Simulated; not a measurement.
**Energy ranking of Hf3TlS4 structures**

All numbers below come from DFT PBE, scalar-relativistic, plane waves, PAW. All cells share a 420 eV cutoff and Γ-centred k meshes spaced at most about 0.3 Å⁻¹ (about 0.25 or finer for metals, 2π included). No spin polarisation.

Energies over the elements count from the elements' standard structures at the same level, with no fitted energy shifts.

Temperature and zero-point effects are left out. Larger cells and other orderings weren't all tried, so the list isn't exhaustive. Weakly bound directions are ill-defined at this level, which has no dispersion term (R-3m), and this can change margins and order among such cells. Spin–orbit coupling, which can matter for Hf and Tl, is left out. In R-3m, Immm, P4/mmm an odd number of electrons in the primitive cell allows no gap without spin; a larger cell or a magnetic state could open one. A magnetic state wasn't ruled out in cells without spin, among them R-3m, Immm, P4/mmm. The reference form of S is held partly by dispersion forces, which this level lacks.

Invented guesses were relaxed alike, and ends that match in structure were merged. ΔE counts from the first row. Coordination counts S atoms around Hf and Tl (those within 1.25 times the shortest such distance or 1.15 times the sum of covalent radii; the shortest distance is added where it is long for a bond; a slash parts the counts of unlike sites).

```csv
#,reached from,type and space group,atoms,Å³/atom,coordination,ΔE (meV/atom),gap on mesh (eV)
1,Sr4Se3S type (R-3m),R-3m (No. 166),8,21.2,"Hf 6, Tl 6 from 3.6 Å",0,0.00
2,random cell,Immm (No. 71),8,18.9,"Hf 6/8, Tl 8 from 3.4 Å",31,0.00
3,Cu3PdAu4 type (P4/mmm),P4/mmm (No. 123),8,19.1,"Hf 8, Tl 8 from 3.5 Å",99,0.00
```

The lowest: Space group R-3m (No. 166), trigonal, a = 3.644 Å, c = 44.336 Å. Around Hf on a site of symmetry 3m lie 6 S at 2.57–2.58 Å; Hf on a site of symmetry -3m has 6 S at 2.57 Å; Tl is surrounded by 6 S at 3.62 Å and 6 Tl at 3.64 Å; around S on its first site lie 6 Hf at 2.57–2.58 Å; S on its second site is surrounded by 3 Hf at 2.57 Å, 3 Tl at 3.62 Å and 9 S at 3.64 Å. Its energy over the elements is −1.16 eV/atom. It lies below the elements, which doesn't yet make it stable against other compounds or structures. An observed structure of this formula, if there is one, may be missing.

Space group R-3m:H (No. 166). a = 3.644 Å, b = 3.644 Å, c = 44.336 Å, α = 90.00°, β = 90.00°, γ = 120.00°
| atom | site | symmetry | x | y | z |
| --- | --- | --- | --- | --- | --- |
| Hf | 6c | 3m | 0.3333 | 0.6667 | 0.9003 |
| Hf | 3b | -3m | 0.6667 | 0.3333 | 0.8333 |
| Tl | 3a | -3m | 0.0000 | 0.0000 | 0.0000 |
| S | 6c | 3m | 0.0000 | 0.0000 | 0.8666 |
| S | 6c | 3m | 0.6667 | 0.3333 | 0.7332 |

The second: Space group Immm (No. 71), orthorhombic, a = 3.349 Å, b = 7.904 Å, c = 11.406 Å. Hf on a site of symmetry mmm is surrounded by 8 S at 2.74 Å, 2 Hf at 3.08 Å and 2 Hf at 3.35 Å; around Hf on a site of symmetry mm2 lie 6 S at 2.65–2.70 Å, 1 Hf at 3.08 Å, 2 Tl at 3.11 Å and 2 Hf at 3.35 Å; around Tl lie 4 Hf at 3.11 Å, 2 Tl at 3.35 Å and 8 S at 3.42 Å; around S lie 5 Hf at 2.65–2.74 Å, 1 S at 2.89 Å, 5 S at 3.16–3.35 Å and 2 Tl at 3.42 Å. Counting S atoms around Hf and Tl, the first has Hf 6, Tl 6 from 3.6 Å and the second has Hf 6/8, Tl 8 from 3.4 Å. Cells relaxed within their symmetry can be saddle points. Some structure types and database cells were kept out of the candidates from the start, so a known form may be missing.
